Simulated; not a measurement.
An input:

```yaml
crystal:
  lattice:
    - [4.9477388944, 0.0, 0.0]
    - [-2.4738694472, 4.2848675738, 0.0]
    - [0.0, 0.0, 2.8851112381]
  atoms:
    - { symbol: As, position: [0.0, 1.0, 0.0] }
    - { symbol: As, position: [0.3333333333, 0.6666666667, 0.5] }
    - { symbol: As, position: [0.6666666667, 0.3333333333, 0.5] }
hamiltonian:
  xc: rpbe
  pseudopotentials:
    kind: paw
    paw:
      As: "pseudopotentials/As.paw"
basis:
  ecutwfc: 420
  fft_grid_basis: typed
kpoints:
  mp_grid: { grid: [9, 9, 12], shift: [0, 0, 0] }
magnetization:
  spin_polarized: false
scf:
  occupations: { method: fermi_dirac, width: 0.1 }
  lower_state_search: "off"
output:
  stress: true
```

Terminal output

```
Engine: dft, aarch64-unknown-linux-gnu
Pseudopotentials: kind: paw
Pseudopotential: As, paw, valence charge 15, recommended cutoff 420 eV (normal) 
Functional definition: RPBE
  parameter kappa = 0.804
  parameter beta = 0.06672455060314922
  exchange = rpbe_x(kappa = kappa, mu = beta*pi^2/3)
  correlation = pbe_c(beta = beta)
Crystal: 3 atoms, lattice volume = 61.166 Å³
Basis set: ecut = 420 eV, 1215 PW (Γ)
Bands: 27, of which v1, the nominal top of the filled ones, is band 23 counted from 1 (22 counted from 0)
Symmetry: 24 space group operations
Space group: P6/mmm (ITA 191), of the structure as read, at distance tolerance 3.9e-5 Å
k-points: 84 of 972
Non-local potential: As, projectors of the file, l = 0: 2, l = 1: 2, l = 2: 3, l = 3: 1
PAW form: soft (Blöchl's): semilocal exchange-correlation on the pseudo side does not see the compensation charge
PAW frozen core: As, regenerated for the run's functional, and the local potential with it (the file was generated under x = pbe(κ = 0.804, μ = 0.2195149727645171), c = pbe(β = 0.06672455060314922))
PAW one-centre angular grid: As, 590 points (default); XC on 64 Gauss nodes
Initial density: superposition of atomic densities (neutral atoms: chi_scale 0, normalization atom), corrected by the library's trained network
Initial wavefunctions: pseudopotential atomic-orbital guess
Functional: x = rpbe, c = pbe(β = 0.06672455060314922)
SCF iter   1: F=—  HF=-14584.505337 eV  |F-HF|=—  |Δ(HF+E_count)|=         —  Δρ=2.58e-3  dr2=4.97e-3  ethr=1.77e-3  ⟨swp⟩=5.9  Hψ=19102  notcnv=0  defer=12
automatic band count: the SCF goes on with 31 bands, as 27 were too few: the levels above may hold too much charge
SCF iter   2: F=—  HF=-14584.504252 eV  |F-HF|=—  |Δ(HF+E_count)|=   1.09e-3  Δρ=1.47e-3  dr2=1.41e-3  ethr=1.10e-5  ⟨swp⟩=2.0  Hψ=3850  notcnv=0  defer=11
SCF iter   3: F=—  HF=-14584.504295 eV  |F-HF|=—  |Δ(HF+E_count)|=   4.32e-5  Δρ=5.59e-4  dr2=1.95e-4  ethr=3.14e-6  ⟨swp⟩=2.0  Hψ=3451  notcnv=0  defer=11
SCF iter   4: F=—  HF=-14584.504289 eV  |F-HF|=—  |Δ(HF+E_count)|=   6.53e-6  Δρ=1.57e-4  dr2=1.44e-5  ethr=4.33e-7  ⟨swp⟩=2.9  Hψ=4316  notcnv=0  defer=11
SCF iter   5: F=—  HF=-14584.504287 eV  |F-HF|=—  |Δ(HF+E_count)|=   2.25e-6  Δρ=2.89e-5  dr2=6.75e-7  ethr=3.19e-8  ⟨swp⟩=3.0  Hψ=4489  notcnv=0  defer=11
SCF iter   6: F=-14584.504286 eV  HF=-14584.504287 eV  |F-HF|=7.70e-9  |Δ(HF+E_count)|=   1.57e-7  Δρ=6.46e-6  dr2=2.10e-8  ethr=2.22e-10  ⟨swp⟩=4.0  Hψ=8001  notcnv=0
SCF 1 converged in 6 iterations: F = -14584.504286 eV  dr2 = 2.10e-8
SCF converged after 6 iterations
Free energy (F): -14584.504286 eV
Harris-Foulkes:  -14584.504287 eV  (|F-HF|=7.70e-9)
Internal energy: -14584.449143 eV  (E = F + TS)
E sigma→0 (E₀):  -14584.476715 eV
Entropy (-TS):   -0.055143 eV (-18.381 meV/atom)
Fermi energy:    11.393978 eV
--- Per-component energies (eV) ---
  E_band       = -660.874865
  E_kinetic    = 302.155515
  E_local      = -4550.067102  (includes V_loc(G=0)·N_el)
  E_nonlocal   = -2017.601297
  E_hartree    = 2566.263590
  E_xc         = -236.038510
  E_vxc        = -234.978998  (∫ρ·V_xc dr)
  E_paw        = -5518.500277  (= ΣΔE_a)
  E_vpaw       = 707.087282  (= ΣTr[D̂ρ^β])
  E_aug_tail   = 0.000026  (compensation charges beyond the density's cutoff)
  E_ewald      = -5129.958623
  E_core_change = -0.702465  (= ΣΔE_core)
  E_smearing   = -0.055143  (= −TS)
  E_closure    = 0.000000  (closes the sum)
  Σ components = -14584.504286   (vs F -14584.504286, Δ=0.00e0)
--- Stress (GPa, compression-positive) ---
       -2.687630       0.000000      -0.000000
        0.000000      -2.687630      -0.000000
       -0.000000      -0.000000      -2.134334
  P = ⅓ Tr σ = -2.5032 GPa (-25.032 kbar)
```

The RPBE equation of state behind this (3 atoms in its input) needed 3.4 s of wall time on 2 threads (processor not recorded). The program was a development build.
